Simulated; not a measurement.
**Notes on Ni2Sb4P**

```
Ni Sb P
1.0
     5.42012   -0.01746    0.02873
    -0.02128    6.39429   -0.05803
     0.01929   -0.03197    3.70223
Ni Sb P
2 4 1
Cartesian
  0.0176 6.3254 3.6444
  2.6873 3.0967 1.7955
  1.1313 2.3657 0.0289
  4.2527 4.0449 0.0411
  3.8797 0.8817 1.8394
  1.4742 5.4273 1.7650
  3.1844 6.0121 3.5180
```

Level: r2SCAN, with U_eff = 3.88 eV on Ni d (all-electron-ortho-atomic projectors), no spin polarisation; 500 eV; 4×3×5 (shifted by 0, 0, 0.5 steps) mesh; fermi-dirac occupations (width 0.1 eV); the program, fixed geometry.

**Stress.** The pressure is 20.5 GPa (compression positive), so with the atoms held at these fractions the cell would first expand; the forces are large, so a full relaxation may end otherwise. The principal stresses 16.3, 18.4, 26.9 GPa differ, so its shape would change too.
**Forces.** The largest is on Sb5: 5.06 eV/Å, components (2.12, 4.37, -1.42). It makes 146° with the line to a nearest neighbour, P7 at 2.25 Å, pointing away from it.
**Charges.** Bader charges in e: Ni -0.33, Sb +0.16 to +0.51, P -0.74. In the mean Sb gives up most and P takes most.
**Electronic structure.** It is a metal, with about 3.3 states/eV a cell as the mean within 0.25 eV of the Fermi level, mostly Sb p (50 %) and Ni d (22 %).

Origin: a cell with a point defect, so it need not be a known compound. Caveats: no spin polarisation, so a magnetic state may lie lower; the k mesh is coarse if the cell is a metal; atoms or cell far from equilibrium.

The run behind this (7 atoms in its input) took 2.7 min (wall time) on 2 threads (processor not recorded). The program was a development build.
